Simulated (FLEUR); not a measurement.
# TiTe: single point with PBE+U

TiTe:

```xyz
2
Lattice="0.0000 3.3106 3.3106 3.3106 0.0000 3.3106 3.3106 3.3106 0.0000" Properties=species:S:1:pos:R:3 pbc="T T T"
Ti    0.0000    0.0000    0.0000
Te    1.6553    1.6553    1.6553
```

The cell comes from a database or a generator and needn't be the stable form of this composition.

| Item | Value |
| --- | --- |
| Program | FLEUR MaX-R8.1 (later development tree) |
| Task | single point |
| Functional | PBE |
| Potentials or basis | all-electron |
| Basis | FLAPW |
| Kmax | 4.1 1/bohr |
| k mesh | 5 × 5 × 5 |
| Occupations | gaussian, width 0.05 eV |
| Spin | collinear spin, ferromagnetic start |
| Starting moments | [2.0, 0.0] μB |
| Hubbard terms | Ti d U = 5 eV, J = 0.7 eV |

```
Net moment                                            : 2.00 μB per cell
Site moments                                          : Ti +1.76; Te -0.15 μB
Valence electrons inside the program's atomic spheres : Ti 10.24; Te 20.02 (radii Ti 2.44, Te 2.58 bohr)
```

Levels at points of the mesh, in eV from the Fermi level:
Spin up:
| k point | band 14 | band 15 | band 16 | band 17 | band 18 | band 19 | band 20 | band 21 |
| --- | --- | --- | --- | --- | --- | --- | --- | --- |
| (0.00, 0.00, 0.00) | -3.12 | -3.12 | -3.12 | 0.83 | 1.64 | 1.64 | 1.64 | 1.89 |
Spin down:
```tsv
k point	band 14	band 15	band 16	band 17	band 18	band 19
(0.00, 0.00, 0.00)	-2.22	-2.22	-2.22	1.46	2.39	2.39
```

Eigenvalues of the final occupation matrices:
```csv
site,spin,trace,eigenvalues
atom type 1,1,1.85,0.02 0.02 0.60 0.60 0.60
atom type 1,2,0.13,0.01 0.01 0.03 0.03 0.03
```

Core levels (eV from the Fermi level):
```tsv
atom	levels
1 Ti	1s1/2 -4862.6, 2s1/2 -531.4, 2p1/2 -442.5, 2p3/2 -436.8
2 Te	1s1/2 -31602.8, 2s1/2 -4840.8, 2p1/2 -4535.1, 2p3/2 -4260.6, 3s1/2 -959.6, 3p1/2 -833.9, 3p3/2 -782.7, 4s1/2 -159.4, 3d3/2 -561.1, 3d5/2 -550.4
```

Run time: 2.5 min on 1 thread of Arm Neoverse V2 (shared host), peak memory 0.09 GiB.

Caveat: with Gaussian smearing the program prints no entropy term, so the energy of a metal isn't a free energy; the U is typed as a test and isn't derived for this compound. The state reached can hang on the start; a lower one may exist.
